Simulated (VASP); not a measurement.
# VASP inputs for AlAs (strained wurtzite)

INCAR

```
EDIFF = 1E-7
LREAL = .FALSE.
SIGMA = 0.02
PREC = Accurate
LASPH = .TRUE.
LCHARG = .FALSE.
NELM = 120
NBANDS = 16
GGA = PE
NSW = 0
LWAVE = .FALSE.
ISMEAR = -1
ISIF = 2
ENCUT = 520
IBRION = -1
```

KPOINTS

```
KPOINTS created by Atomic Simulation Environment
0
Gamma
12 12 4
0 0 0
```

KPOINTS_OPT

```
special points
6
Reciprocal
0.0000000000 0.0000000000 0.0000000000 1
0.5000000000 0.0000000000 0.0000000000 1
0.3333333333 0.3333333333 0.0000000000 1
0.0000000000 0.0000000000 0.5000000000 1
0.5000000000 0.0000000000 0.5000000000 1
0.3333333333 0.3333333333 0.5000000000 1
```

POSCAR

```
Al As
 1.0000000000000000
     4.1271894199209225    0.0000000000288675    0.0000000000000000
    -2.0635947099854612    3.5742508838674465    0.0000000000000000
     0.0000000000000000    0.0000000000000000    6.5054062274000000
 Al  As
   2   2
Cartesian
 -0.0000000000166667  2.3828339225879200 -0.0166383549479688
  2.0635947099521283  1.1914169613083938  3.2360647587520317
 -0.0000000000166667  2.3828339225879200  2.4561656902229685
  2.0635947099521283  1.1914169613083938  5.7088688039229689
```

VASP ran with the recommended PBE PAW datasets (16 valence electrons in the cell).

Task: What does this run give?

Result: gap between bands v and c 1.15 eV; least direct gap 1.15 eV; pressure -1.2 GPa; largest force 0.03 eV/Å.

Band v is the last that the valence electrons fill when counted band by band, and c is the next. Levels in eV from the top of v:

| point | v−1 | v | c | c+1 |
| --- | --- | --- | --- | --- |
| Γ | -0.15 | 0.00 | 1.15 | 1.59 |
| M | -1.98 | -0.94 | 1.50 | 2.89 |
| K | -2.57 | -2.28 | 2.34 | 5.55 |
| A | -0.73 | -0.73 | 2.01 | 2.01 |
| L | -1.59 | -1.59 | 1.88 | 1.88 |
| H | -1.16 | -1.16 | 2.74 | 2.74 |

Time and hardware: the PBE single point behind this (4 atoms in its input) took 66 s of wall time on one MPI rank of Intel Xeon Platinum 8488C. The command was `mpirun -np 1 vasp_std`. The host was shared, so the time is rough.
